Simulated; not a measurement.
# k/polar: the band gap up the ladder of functionals

One table from this session's results is given with a row withheld; the runs are named, their logs left out.

The runs shown are made with an electronic-structure code. PAW datasets, plane waves. The calculation is spin-unpolarised, and the structure need not be a phase that has been made.

### The system as given

The cell was relaxed beforehand with r2SCAN.

It is monoclinic, Pc (No. 7); a = 4.845 Å, b = 5.328 Å, c = 5.003 Å, β = 95.0° in the conventional setting, 10.72 Å³ an atom. Near Hf stand 6 O at 2.05–2.31 Å; near Ti stand 6 O at 1.83–2.17 Å; near O stand 1 Ti at 1.83 Å and 2 Hf at 2.11–2.31 Å; near O stand 2 Ti at 1.99–2.17 Å and 1 Hf at 2.10 Å; near O stand 1 Ti at 1.88 Å and 2 Hf at 2.07–2.15 Å.

As a file:

```
Hf Ti O
1.0
     4.84065    0.00000   -0.21260
     0.00000    5.32763    0.00000
    -0.21441    0.00000    4.99837
Hf Ti O
2 2 8
Direct
  0.27231 0.72315 0.22211
  0.27231 0.27685 0.72211
  0.75664 0.18854 0.20930
  0.75664 0.81146 0.70930
  0.02672 0.38897 0.37494
  0.02672 0.61103 0.87494
  0.49156 0.06215 0.45994
  0.49156 0.93785 0.95994
  0.49733 0.42062 0.05714
  0.49733 0.57938 0.55714
  0.95544 0.89168 0.40257
  0.95544 0.10832 0.90257
```

The first run:

Input file input.yaml:

```yaml
crystal:
  lattice:
    - [4.8406462639, 0.0, -0.2125960772]
    - [0.0, 5.3276295657, 0.0]
    - [-0.2144066993, 0.0, 4.9983655007]
  atoms:
    - { symbol: Hf, position: [0.2723149709, 0.7231461151, 0.2221105934] }
    - { symbol: Hf, position: [0.2723149709, 0.2768538849, 0.7221105934] }
    - { symbol: Ti, position: [0.7566382002, 0.1885376462, 0.2092998689] }
    - { symbol: Ti, position: [0.7566382002, 0.8114623538, 0.7092998689] }
    - { symbol: O, position: [0.026715297, 0.3889705477, 0.3749390946] }
    - { symbol: O, position: [0.026715297, 0.6110294523, 0.8749390946] }
    - { symbol: O, position: [0.4915577074, 0.0621502111, 0.4599385619] }
    - { symbol: O, position: [0.4915577074, 0.9378497889, 0.9599385619] }
    - { symbol: O, position: [0.4973322583, 0.4206165912, 1.0571431144] }
    - { symbol: O, position: [0.4973322583, 0.5793834088, 0.5571431144] }
    - { symbol: O, position: [0.9554415662, 0.8916770254, 0.4025687668] }
    - { symbol: O, position: [0.9554415662, 0.1083229746, 0.9025687668] }
kpoints:
  mp_grid: { grid: [6, 6, 6] }
  band_path:
    path:
      - [0.0, 0.0, 0.0]
      - [0.0, 0.5, 0.0]
      - [5.566767409765e-18, 0.5, 0.5]
      - [5.566767409765e-18, 0.0, 0.5]
      - [0.0, 0.0, 0.0]
      - [-0.5, 0.0, 0.5]
      - [-0.5, 0.5, 0.5]
      - [0.0, 0.5, 0.0]
      - [-0.5, 0.5, -5.710563740231e-17]
      - [-0.5, 0.0, -5.710563740231e-17]
      - [0.0, 0.0, 0.0]
    npoints: 10
hamiltonian:
  xc: pbe
scf:
  occupations: { method: fermi_dirac, width: 0.02 }
  n_extra_bands: 7
output:
  forces: true
  stress: true
  eigenvalues: true
  write_density: true
  write_potential: true
  elf: true
  volumetric_format: npy
```

Steps of the session up to this table: Band structure with PBE; Single point with r2SCAN; Single point with HSE06; Single point with PBE+SOC; PBE0.

One of the session's tables, all rows but one given; the rest of the session is left out.

```
  level  gap (eV)
    PBE      3.25
 r2SCAN         ?
  HSE06      4.89
PBE+SOC      3.23
   PBE0      5.65
```

Q: Estimate the row for r2SCAN from the others.

**Answer.** gap (eV): 3.64. In the column «gap (eV)» it lies between PBE (3.25) and HSE06 (4.89).

Meshes: PBE 6×6×6, r2SCAN 6×6×6, HSE06 4×4×4, PBE+SOC 6×6×6, PBE0 4×4×4

In words: The gap runs from 3.23 eV (PBE+SOC) to 5.65 eV (PBE0). Against HSE06, PBE is short by 1.64 eV, at 66 % of it, and r2SCAN 74 %. PBE0 lies 0.76 eV above HSE06, which differs from it by screening the long-range exchange.

Caveats from the session: Warnings in the runs' records: stress scf threshold loose, stress exchange threshold loose.

Time and hardware: 5 timed runs behind this (inputs of 12 atoms) took 24 s to 2.7 min of wall time each (median 93 s), on one NVIDIA H100 GPU, with 2 threads of AMD EPYC 7R13 (Zen 3). Among them: PBE band structure, 57 s; r2SCAN single point, 93 s; PBE0 single point, 2.4 min; HSE06 single point, 2.7 min. The times give a sense of scale, and aren't a controlled comparison. The hosts were shared, so the times are rough. The program was a development build.
